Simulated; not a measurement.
# Phonon spectrum of PrSb

All numbers below come from DFT PBE, scalar-relativistic, plane waves, PAW, and for the lanthanide a 4f-in-core norm-conserving potential. Plane waves to 660 eV; Γ-centred k mesh 12×12×12; Gaussian smearing of 0.10 eV. No spin polarisation. Phonons by linear response, acoustic sum rule imposed.

The cell, relaxed at this level:
```xyz
2
Lattice="0.0000 3.2175 3.2175 3.2175 0.0000 3.2175 3.2175 3.2175 0.0000" Properties=species:S:1:pos:R:3 pbc="T T T"
Pr    3.2175    3.2175    3.2175
Sb    0.0000    0.0000    0.0000
```

The cell has the rock salt type, in a space group that the part of the Crystallography Open Database at hand lists for this formula; it was reached from a generator's guess. In a metal, frequencies and elastic constants depend on the k mesh and the smearing, soft modes and shear constants most. Some empty bands missed the eigensolver's threshold. Spin–orbit coupling is left out, which matters for heavy elements.

Force constants from linear response on a 4×4×4 q mesh.

**Question.** Is the structure dynamically stable on the q mesh?

**Answer.** Yes, on this mesh: no mode is imaginary.

**Question.** Give the frequencies (cm⁻¹) at the zone-boundary points of high symmetry (interpolated where a point lies off the q mesh).

**Answer.**
```tsv
point	q	frequencies
X	0.500 0.000 0.500	60 60 73 126 126 138
U	0.625 0.250 0.625	70 81 90 121 138 138
K	0.375 0.375 0.750	70 81 90 121 138 138
L	0.500 0.500 0.500	93 93 111 111 129 136
W	0.500 0.250 0.750	67 67 113 120 137 137
```

The lanthanide is trivalent by construction, without f bands, f moments or other valences.

Time and hardware: the PBE phonon run behind this took 23 min of wall time on 3 threads of Arm Neoverse V2, with a peak memory of 5.3 GiB. Launch command: `dft run input.yaml --threads 3 --pin off --max-ram 8448MiB --backend cpu --events-out ev --progress --plain --runs-dir out`. The host was shared, and the program was a development build.
